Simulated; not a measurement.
input.yaml

```yaml
crystal:
  lattice:
    - [2.8355540233, 0.0, 0.0]
    - [-1.4177770117, 2.4556618179, 0.0]
    - [0.0, 0.0, 5.0757797665]
  atoms:
    - { symbol: Ta, position: [0.3333333333, 0.6666666667, 0.25] }
    - { symbol: Ta, position: [0.6666666667, 0.3333333333, 0.75] }
hamiltonian:
  xc: lda
  pseudopotentials:
    kind: paw
    paw:
      Ta: "pseudopotentials/Ta.paw"
basis:
  ecutwfc: 420
  fft_grid_basis: typed
kpoints:
  mp_grid: { grid: [21, 21, 10], shift: [0, 0, 0] }
magnetization:
  spin_polarized: false
scf:
  occupations: { method: fermi_dirac, width: 0.1 }
output:
  write_density: true
  write_potential: true
  elf: true
  volumetric_format: npy
```

Terminal output

```
Warning: the record states the generating functional pbe (its physics header spells it `PBE`), which answers neither for hamiltonian.xc's functional nor for the lda family's — results may be inconsistent (PPs are generated against a specific XC)
Engine: dft, aarch64-unknown-linux-gnu
Pseudopotentials: kind: paw
Pseudopotential: Ta, paw, valence charge 13, recommended cutoff 420 eV (normal) 
Functional definition: SPW92
  exchange = slater_x
  correlation = pw_c
Crystal: 2 atoms, lattice volume = 35.343 Å³
Basis set: ecut = 420 eV, 701 PW (Γ)
Bands: 17, of which v1, the nominal top of the filled ones, is band 13 counted from 1 (12 counted from 0)
Symmetry: 24 space group operations
Space group: P63/mmc (ITA 194), of the structure as read, at distance tolerance 3.3e-5 Å
k-points: 288 of 4410
Non-local potential: Ta, projectors of the file, l = 0: 3, l = 1: 2, l = 2: 2, l = 3: 1
PAW form: soft (Blöchl's): semilocal exchange-correlation on the pseudo side does not see the compensation charge
PAW frozen core: Ta, regenerated for the run's functional, and the local potential with it (the file was generated under x = pbe(κ = 0.804, μ = 0.2195149727645171), c = pbe(β = 0.06672455060314922))
PAW one-centre angular grid: Ta, 590 points (default); XC on 64 Gauss nodes
Initial density: superposition of atomic densities (neutral atoms: chi_scale 0, normalization atom), corrected by the library's trained network
Initial wavefunctions: pseudopotential atomic-orbital guess
Functional: x = slater, c = lda
SCF iter   1: F=—  HF=-19364.656000 eV  |F-HF|=—  |Δ(HF+E_count)|=         —  Δρ=8.65e-3  dr2=2.37e-2  ethr=1.77e-3  ⟨swp⟩=5.2  Hψ=22186  notcnv=0
SCF iter   2: F=—  HF=-19364.650916 eV  |F-HF|=—  |Δ(HF+E_count)|=   5.08e-3  Δρ=5.44e-3  dr2=1.01e-2  ethr=9.12e-5  ⟨swp⟩=1.0  Hψ=7201  notcnv=0
SCF iter   3: F=—  HF=-19364.647518 eV  |F-HF|=—  |Δ(HF+E_count)|=   3.40e-3  Δρ=5.39e-4  dr2=5.75e-5  ethr=3.87e-5  ⟨swp⟩=2.0  Hψ=6361  notcnv=0
SCF iter   4: F=—  HF=-19364.647499 eV  |F-HF|=—  |Δ(HF+E_count)|=   1.93e-5  Δρ=1.21e-4  dr2=3.12e-6  ethr=2.21e-7  ⟨swp⟩=2.7  Hψ=9258  notcnv=0
SCF iter   5: F=—  HF=-19364.647499 eV  |F-HF|=—  |Δ(HF+E_count)|=   5.11e-7  Δρ=3.25e-5  dr2=2.01e-7  ethr=1.20e-8  ⟨swp⟩=2.1  Hψ=6057  notcnv=0
SCF iter   6: F=-19364.647499 eV  HF=-19364.647499 eV  |F-HF|=8.22e-10  |Δ(HF+E_count)|=   4.50e-8  Δρ=3.98e-6  dr2=2.44e-9  ethr=3.85e-10  ⟨swp⟩=3.0  Hψ=13978  notcnv=0
SCF 1 converged in 6 iterations: F = -19364.647499 eV  dr2 = 2.44e-9
SCF converged after 6 iterations
Free energy (F): -19364.647499 eV
Harris-Foulkes:  -19364.647499 eV  (|F-HF|=8.22e-10)
Internal energy: -19364.568150 eV  (E = F + TS)
E sigma→0 (E₀):  -19364.607824 eV
Entropy (-TS):   -0.079349 eV (-39.674 meV/atom)
Fermi energy:    19.119422 eV
--- Per-component energies (eV) ---
  E_band       = -203.317670
  E_kinetic    = 735.067449
  E_local      = -1094.573732  (includes V_loc(G=0)·N_el)
  E_nonlocal   = 42.025008
  E_hartree    = 379.725218
  E_xc         = -434.282338
  E_vxc        = -408.925920  (∫ρ·V_xc dr)
  E_paw        = -16298.115519  (= ΣΔE_a)
  E_vpaw       = -236.360993  (= ΣTr[D̂ρ^β])
  E_aug_tail   = 0.000277  (compensation charges beyond the density's cutoff)
  E_ewald      = -2694.932318
  E_core_change = 0.517806  (= ΣΔE_core)
  E_smearing   = -0.079349  (= −TS)
  E_closure    = 0.000000  (closes the sum)
  Σ components = -19364.647499   (vs F -19364.647499, Δ=0.00e0)
--- Band table (eV; the first three rows and the last of 288) ---
  k-point 0: bands = ["-48.2776", "-48.2001", "-15.3531", "-14.3507", "-14.2013", "-14.2013", "-14.1038", "-14.1038", "10.7684", "14.0181", "18.3948", "19.2727", "19.6891", "19.6891", "20.2869", "20.2869", "22.2614"]
  k-point 1: bands = ["-48.2757", "-48.2020", "-15.3301", "-14.3770", "-14.1989", "-14.1989", "-14.1062", "-14.1062", "10.8620", "13.9847", "18.3497", "19.0989", "19.6759", "19.6759", "20.2483", "20.2483", "22.3533"]
  k-point 2: bands = ["-48.2702", "-48.2076", "-15.2630", "-14.4527", "-14.1921", "-14.1921", "-14.1131", "-14.1131", "11.1348", "13.8665", "18.2275", "18.6839", "19.6506", "19.6506", "20.1445", "20.1445", "22.6075"]
  k-point 287: bands = ["-48.1099", "-48.1099", "-15.1627", "-15.1627", "-15.0401", "-15.0401", "-14.5095", "-14.5095", "16.5111", "16.5111", "17.0818", "17.0818", "18.6176", "18.6176", "20.6784", "20.6784", "24.6552"]
```

The run behind this (2 atoms in its input) took 3.9 s of wall time on 2 threads of Arm Neoverse V2. The host was shared with other jobs. The program was a development build.
